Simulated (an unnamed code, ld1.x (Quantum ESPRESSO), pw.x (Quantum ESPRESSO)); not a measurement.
carbon (C): does the ultrasoft potential hold in the solid?

C (Z = 6), ultrasoft, made with ld1.x (Quantum ESPRESSO) 7.5 (PBE, scalar-relativistic). Core [He], reference 2s2 2p0 (charge +2). Waves: 2s (bound): rcut 0.85, rcutus 1.05 bohr; 2s channel at -2.55 Ry: rcut 0.85, rcutus 1.05 bohr; 2p (bound, empty): rcut 1.05, rcutus 1.35 bohr; 2p channel at 0.85 Ry: rcut 1.05, rcutus 1.35 bohr. Local part: all-electron potential smoothed inside 1.30 bohr (lloc = -2). Core correction: Bessel-smoothed model core inside 1.00 bohr. Augmentation charge: PSQ, inside the norm-conserving radii.

Atomic tests: cutoffs needed: 25 Ry and 35 Ry (the cutoffs (Ry, on a coarse ladder) from which the occupation-weighted sum of valence levels, in a spherical-Bessel basis at the reference potential, stays within 10 and 1 mRy of its value at 400 Ry); ghost test: no extra level below or beside the all-electron valence levels (s, p, d, f tested) (spherical-Bessel basis up to 400 Ry, 20 bohr box); largest excitation error: +19 meV (all-electron minus pseudo) for 2s1 2p0, out of 7 test configurations.

Crystal test: bcc C in pw.x 7.5, no spin, 18³ k-points, Fermi–Dirac smearing 0.01 Ry, cutoffs 45/540 Ry. The reference is all-electron LAPW (unnamed code) with the same functional, mesh and smearing; V0 and B0 come from Birch–Murnaghan fits to the pressures at five volumes. Errors are pseudo minus all-electron; Δ is the rms difference of the E(V) curves that follow from these fits, minima aligned, over ±6 % about the mean V0. Mesh and smearing are coarse, so the numbers serve the comparison and aren't converged zero-temperature values; the lattice is a test structure that the element need not adopt.

| V (Å³/atom) | P all-electron (GPa) | P pseudo (GPa) |
| --- | --- | --- |
| 6.226 | 15.56 | 21.70 |
| 6.390 | 9.46 | 14.99 |
| 6.554 | 4.10 | 9.12 |
| 6.718 | -0.60 | 3.97 |
| 6.882 | -4.71 | -0.52 |

All-electron: a0 = 2.375 Å (V0 = 6.70 Å³/atom), B0 = 182.8 GPa.

Pseudopotential: mean pressure error (GPa): +5.09; a0 (Å): 2.394; a0 error (%): +0.82; B0 error (%): -2.0; Δ (meV/atom): 6.6. This is a poor potential for the solid.

Task: At the middle volume, how do free energy and pressure move when the wave cutoff is lowered (ecutrho held at 540 Ry)?

Result:

| cutoff (Ry) | shift of F (meV/atom) | shift of P (GPa) |
| --- | --- | --- |
| 20 | +834.4 | -50.81 |
| 27 | +150.3 | -17.11 |
| 36 | +10.1 | -2.48 |

The run at the middle volume (195 k-points, 7 iterations) took about 4.3 s on one core of a shared host (Neoverse-V2, 96 threads, 742 GiB, load 41).
